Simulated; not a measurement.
# C with Fe replacing C — 57Fe Mössbauer parameters

Cell: a supercell of C (diamond type, Fd-3m) built from an entry of the Crystallography Open Database (COD), with the ions relaxed around the defect (PBE).

Space group F-43m (No. 216); a = 10.7002 Å.

```csv
site,Wyckoff,site symmetry,x,y,z
Fe,4a,-43m,0.0000,0.0000,0.0000
C2,48h,..m,0.1676,0.9985,0.1676
C5,16e,.3m,0.3333,0.8333,0.1667
C9,16e,.3m,0.6663,0.6663,0.3337
C15,24f,2.mm,0.5000,0.6669,0.5000
C28,16e,.3m,0.0936,0.9064,0.0936
C29,24g,2.mm,0.2500,0.9176,0.2500
C33,48h,..m,0.5832,0.7504,0.4168
C41,16e,.3m,0.4167,0.5833,0.4167
C54,4c,-43m,0.7500,0.2500,0.7500
```

One atom of each set is listed; the run and its k-mesh use a cell of 54 atoms with edges of 7.57, 7.57, 7.57 Å.

The numbers come from a DFT calculation (PBE+U (U = 4.0 eV on Fe d), plane waves and PAW, scalar-relativistic, collinear spin, 420 eV cutoff, Γ-centred 3×3×3 k-points, Fermi–Dirac smearing 0.01 eV, cell charge -2). Start moments as typed (μB): 4 on each Fe, none on the rest.

Isomer shifts (against α-Fe) follow from the electron density at the nucleus, δ = α(ρ − ρ₀), with α = -0.366 mm s⁻¹ a₀³ and ρ₀ = 14904.00 a₀⁻³ from a line fitted to 10 measured compounds at this level of theory (rms miss 0.11 mm/s). ΔE_Q = ½eQV_zz(1 + η²/3)^½ with Q = 0.160 b for the 14.4 keV state. B_c is the Fermi-contact field along the atom's own moment; orbital and dipolar fields are not included.

Q: What would the 57Fe spectrum's parameters be?

A: 

```csv
site,atoms,first shell,ρ − ρ₀ (a₀⁻³),δ (mm/s),ΔE_Q (mm/s),η,|m| (μB),B_c (T)
Fe,1,4 C at 1.73 Å; also 12 C at 2.54 Å,2.00,-0.73,0.00,–,1.17,-3.2
```



The defect repeats with the cell of 54 atoms, so it feels its images: sites between two images don't show the values beside a lone defect, and zeros or small values of η there can come from the images' arrangement. The relaxation keeps the site symmetry -43m of the start, so the impurity can't leave its site; a distortion that would localise the partly filled state isn't explored. A uniform background compensates the cell's charge. The cell keeps the host's lattice, where the PBE+U pressure is 12 GPa (in a charged cell this depends on the convention for the mean potential). The run lost most of its start moments on Fe; a state with other moments may lie lower. Shifts outside the range of the fitted compounds (-0.1 to 1.5 mm/s for Fe) are extrapolations. Semilocal functionals underestimate the core's spin polarisation, so contact fields of ionic iron come out too small in magnitude. On Fe B_c is a small difference of large parts, and can be wrong severalfold and even in sign.

Run time: the run behind this (54 atoms in its input) needed 6.1 min on one thread of Intel Xeon Platinum 8559C (Emerald Rapids). Command: `dft run input.yaml --threads 1 --pin off --max-ram 3072MiB --backend cpu --events-out ev --progress --plain --runs-dir out`. The machine was shared, so the time is rough. The program was a development build.
